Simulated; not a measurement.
All numbers below come from an electronic-structure code, DFT PBE, scalar-relativistic, plane waves, PAW. All cells share a 420 eV cutoff and Γ-centred k meshes spaced about 0.3 Å⁻¹ or finer (0.25 for metals, 2π included). No spin polarisation. Cell and atoms relax within the symmetry of the start, first on a coarse mesh.

One candidate of a structure search for MgZn2TeSe2 was a cell proposed by chemical analogy (Imm2), with a guessed size:

```xyz
6
Lattice="-2.0400 6.1250 2.9000 2.0400 -6.1250 2.9000 2.0400 6.1250 -2.9000" Properties=species:S:1:pos:R:3 pbc="T T T"
Mg    0.0000    0.0000    0.0000
Zn    0.0000    8.1671    0.0000
Zn    0.0000    4.0829    0.0000
Te    0.0000    6.1250    1.4500
Se    0.0000    2.0421    1.4500
Se    2.0400    4.0829   -1.4500
```

Question: Where does the relaxation end?

Answer: It goes from Imm2 at 24.2 Å³/atom to Imm2 at 26.7 Å³/atom. Conventional cell: a = 4.206 Å, b = 12.762 Å, c = 5.967 Å. Mg has 2 Se at 2.60 Å and 2 Te at 2.77 Å; around Zn lie 3 Se at 2.48–2.52 Å and 1 Te at 2.66 Å; Te is surrounded by 2 Zn at 2.66 Å and 2 Mg at 2.77 Å; around Se lie 3 Zn at 2.48–2.52 Å and 1 Mg at 2.60 Å.

```xyz
6
Lattice="-2.1030 6.3811 2.9835 2.1030 -6.3811 2.9835 2.1030 6.3811 -2.9835" Properties=species:S:1:pos:R:3 pbc="T T T"
Mg    0.0000    0.0000    0.1771
Zn    2.1030    2.2502    2.9209
Zn    2.1030   -2.2502    2.9209
Te    0.0000    6.3811    1.3642
Se    0.0000    2.2249    1.5296
Se    2.1030    4.1561   -1.4539
```

Question: How far does this end lie above the lowest MgZn2TeSe2 cell of the search, and what is that cell?

Answer: It lies 33 meV/atom above the lowest cell, which is no proven ground state. Space group I-4m2 (No. 119), tetragonal, a = 4.233 Å, c = 17.840 Å. Mg has 4 Se at 2.59 Å; Zn has 2 Se at 2.52 Å and 2 Te at 2.64 Å; Te is surrounded by 4 Zn at 2.64 Å; around Se lie 2 Zn at 2.52 Å and 2 Mg at 2.59 Å. Counting Se or Te atoms around Mg and Zn (for each partner element, those within 1.25 times its shortest distance or 1.15 times the sum of covalent radii, where it is the nearest in units of that sum or under 1.3), the guess's end and the lowest cell both have Mg 4, Zn 4. The lowest cell has 26.6 Å³/atom and a gap of 1.20 eV on its mesh, against a gap of 1.11 eV for the guess's end. The guess's end came back after random moves of its atoms, so it may be a metastable form.

Spin–orbit coupling, which can matter for Te, is left out. Kohn–Sham gaps at this level usually fall short of measured ones. The missing spin–orbit coupling can work the other way here. Some types were kept out of the candidates beforehand, so the set may lack a known form.

Run times: 3 of the runs behind this (PBE cell relaxation; inputs of 6 atoms) took 55 s to 5.9 min of wall time each, on one thread of Arm Neoverse V2. Launch command: `dft run input.yaml --threads 1 --pin off --max-ram 2560MiB --backend cpu --events-out ev --progress --plain --runs-dir out`. The hosts were shared with other jobs. The program was a development build.
